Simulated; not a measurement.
Computed with DFT PBE, scalar-relativistic, plane waves, PAW. Settings: cutoff 420 eV, Γ-centred meshes spaced at most about 0.3 Å⁻¹, and about 0.25 Å⁻¹ or finer for metals (2π included), Gaussian smearing. No spin polarisation.

These are static total energies at zero pressure.

Two forms of SnGe2P2 were relaxed alike.

A.

```
Sn Ge P
1.0
     3.24194    0.00000    0.00000
     0.00000    3.24194    0.00000
     0.00000    0.00000   11.12799
Sn Ge P
1 2 2
Direct
  0.50000 0.50000 0.00000
  0.00000 0.00000 0.36268
  0.00000 0.00000 0.63733
  0.00000 0.00000 0.85127
  0.00000 0.00000 0.14873
```

B.

```
Sn Ge P
1.0
    -2.41129    2.41129    4.31441
     2.41129   -2.41129    4.31441
     2.41129    2.41129   -4.31441
Sn Ge P
1 2 2
Direct
  0.00000 0.00000 0.00000
  0.34957 0.34957 0.00000
  0.65043 0.65043 0.00000
  0.75000 0.25000 0.50000
  0.25000 0.75000 0.50000
```

Question: Which would you expect to be lower, and how large is the difference?

Answer: B is lower, by 0.36 eV/atom. A has space group P4/mmm (No. 123), 23.4 Å³/atom and no gap on its mesh; B has space group I4/mmm (No. 139), 20.1 Å³/atom and no gap. The shortest distance is 2.38 Å (Ge–P) in A and 2.56 Å (Ge–P) in B. B holds Ge–Ge pairs (shortest 2.60 Å); in A the shortest Ge–Ge distance is 3.06 Å. Even the lower one lies +0.22 eV/atom against the reference forms of the elements (uncorrected), so neither is stable at this level. In A, Sn is surrounded by 8 P at 2.83 Å and 4 Sn at 3.24 Å; Ge has 1 P at 2.38 Å; P is surrounded by 1 Ge at 2.38 Å and 4 Sn at 2.83 Å. In B, around Sn lie 2 Ge at 3.02 Å and 8 P at 3.24 Å; Ge is surrounded by 4 P at 2.56 Å, 1 Ge at 2.60 Å and 1 Sn at 3.02 Å; P has 4 Ge at 2.56 Å and 4 Sn at 3.24 Å. Both come from invented guesses.

No dispersion correction is applied, so the spacing and binding between layers, chains or molecules are poorly described (P4/mmm), and this can change margins and order among such cells. The zero gap of P4/mmm may come from the functional, which often closes small gaps. Cells relaxed within their symmetry can be saddle points.
